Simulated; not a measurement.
# NaTiS2: response to strain

Aim: deform NaTiS2 (equal xx and yy strain of +2 %) and compute stress, forces and field gradients with LAPW, PAW and all-electron datasets made for the crystal.

Method: DFT LDA, scalar-relativistic.

**1. The system as given**

Symmetry: R-3m, No. 166, trigonal system. The conventional cell has a = 3.469 Å, b = 3.469 Å, c = 20.580 Å, α = 90.00°, β = 90.00°, γ = 120.00°. Na (site symmetry -3m) is surrounded by 6 S at 2.98 Å. Ti (site symmetry -3m) is surrounded by 6 S at 2.35 Å. S (site symmetry 3m) is surrounded by 3 Ti at 2.35 Å and 3 Na at 2.98 Å.

As a file:

```
Na Ti S
1.0
     1.73450    1.00141    6.86000
    -1.73450    1.00141    6.86000
     0.00000   -2.00283    6.86000
Na Ti S
1 1 2
Direct
  0.50000 0.50000 0.50000
  0.00000 0.00000 0.00000
  0.27400 0.27400 0.27400
  0.72600 0.72600 0.72600
```

Atoms are numbered in the order of the input: Na1, Ti2, S3, S4.

**2. After the deformation**

Space group R-3m before, R-3m after.

**3. LAPW, all electrons**

File input.yaml:

```yaml
crystal:
  lattice:
    - [1.7691895306, 1.0214420517, 6.86]
    - [-1.7691895306, 1.0214420517, 6.86]
    - [0.0, -2.0428841034, 6.86]
  atoms:
    - { symbol: Na, position: [0.5, 0.5, 0.5] }
    - { symbol: Ti, position: [0.0, 0.0, 0.0] }
    - { symbol: S, position: [0.274, 0.274, 0.274] }
    - { symbol: S, position: [0.726, 0.726, 0.726] }
kpoints:
  mp_grid: { grid: [11, 11, 11] }
  band_path:
    path:
      - [0.0, 0.0, 0.0]
      - [0.5, 0.5, 0.5]
      - [0.8185528725, 0.1814471275, 0.5]
      - [0.5, -0.1814471275, 0.1814471275]
      - [0.5, 0.0, 0.0]
      - [0.0, 0.0, 0.0]
      - [0.3407235638, -0.3407235638, 0.0]
      - [0.6592764362, 0.0, 0.3407235638]
      - [0.5, 0.0, 0.5]
    npoints: 5
scf:
  occupations: { method: fermi_dirac, width: 0.08 }
hamiltonian:
  xc: lda
  pseudopotentials: { kind: all_electron, lapw: { basis_error: 0.001 } }
output:
  forces: true
  stress: true
  eigenvalues: true
```

Launch:

```console
dft run input.yaml --threads 1 --pin off --max-ram 4096MiB --backend cpu --events-out ev --progress --plain --runs-dir out
```

**4. Frozen-core PAW**

File input.yaml:

```yaml
crystal:
  lattice:
    - [1.7691895306, 1.0214420517, 6.86]
    - [-1.7691895306, 1.0214420517, 6.86]
    - [0.0, -2.0428841034, 6.86]
  atoms:
    - { symbol: Na, position: [0.5, 0.5, 0.5] }
    - { symbol: Ti, position: [0.0, 0.0, 0.0] }
    - { symbol: S, position: [0.274, 0.274, 0.274] }
    - { symbol: S, position: [0.726, 0.726, 0.726] }
kpoints:
  mp_grid: { grid: [11, 11, 11] }
scf:
  occupations: { method: fermi_dirac, width: 0.08 }
hamiltonian:
  xc: lda
  pseudopotentials: { kind: paw }
output:
  forces: true
  stress: true
  eigenvalues: true
  efg: { contact_densities: true }
```

**5. Datasets made for this crystal**

Edit input.yaml of step 4 so:

```diff
@@ -16,3 +16,3 @@
   xc: lda
-  pseudopotentials: { kind: paw }
+  pseudopotentials: { kind: all_electron, datasets: crystal }
 output:
```

(Steps that only read results are left out.)

**Question.** What will these runs give? Wanted: pressure; largest shear or deviatoric stress.

**Answer**, as computed:

| quantity | value |
| --- | --- |
| pressure | LAPW 1.94, PAW 1.92, crystal datasets 1.94 GPa |
| largest shear or deviatoric stress (LAPW) | 1.30 GPa |

What this shows: The largest part of the stress beyond the pressure is 1.30 GPa in size, in the zz component; the atoms are carried along and not relaxed. No run of the undeformed cell stands beside it, so the pressure holds what the given cell had before the change. PAW: stress within 0.02 GPa of LAPW, forces within 3 meV/Å. Crystal datasets: stress within 0.01 GPa of LAPW, forces within 1 meV/Å.

Run times: 3 timed runs behind this (inputs of 4 atoms) took 13 s to 1.8 min of wall time each, on one thread of Arm Neoverse V2. The hosts were shared, so the times are rough. The program was a development build.
